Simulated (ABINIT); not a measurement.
BIr, 2 atoms in the cell. The structure is cubic, space group Pm-3m (No. 221). Conventional cell: a = 2.736 Å, b = 2.736 Å, c = 2.736 Å, α = 90.00°, β = 90.00°, γ = 90.00°. B (site symmetry m-3m) is surrounded by 8 Ir at 2.37 Å. Around Ir (site symmetry m-3m) lie 8 B at 2.37 Å. The cell was built by a generator and needn't be a form met in nature.

* Program: ABINIT 10.8.3 (patched build)
* Task: single point
* Functional: LDA
* Potentials or basis: PseudoDojo NC SR LDA v0.4.1 standard
* Cutoff: 1034 eV
* k mesh: 8 × 8 × 8
* Occupations: fermi-dirac, width 0.05 eV
* Spin: no spin polarisation

Potentials or basis: PseudoDojo NC SR LDA v0.4.1 standard.

Run with:

```console
$ abinit run.abi > log 2>&1
```

Hardware: 1 thread of Intel(R) Xeon(R) 6975P-C (Granite Rapids), with other jobs on the host.

**Question.** Estimate the wall time of this run.

**Answer.** Wall time 13 s on 1 thread of Intel(R) Xeon(R) 6975P-C (Granite Rapids), with other jobs on the host, peak memory 0.07 GiB. Counts: scf iterations 8, mpi ranks 1, k points 35, bands 14, plane waves 1560.
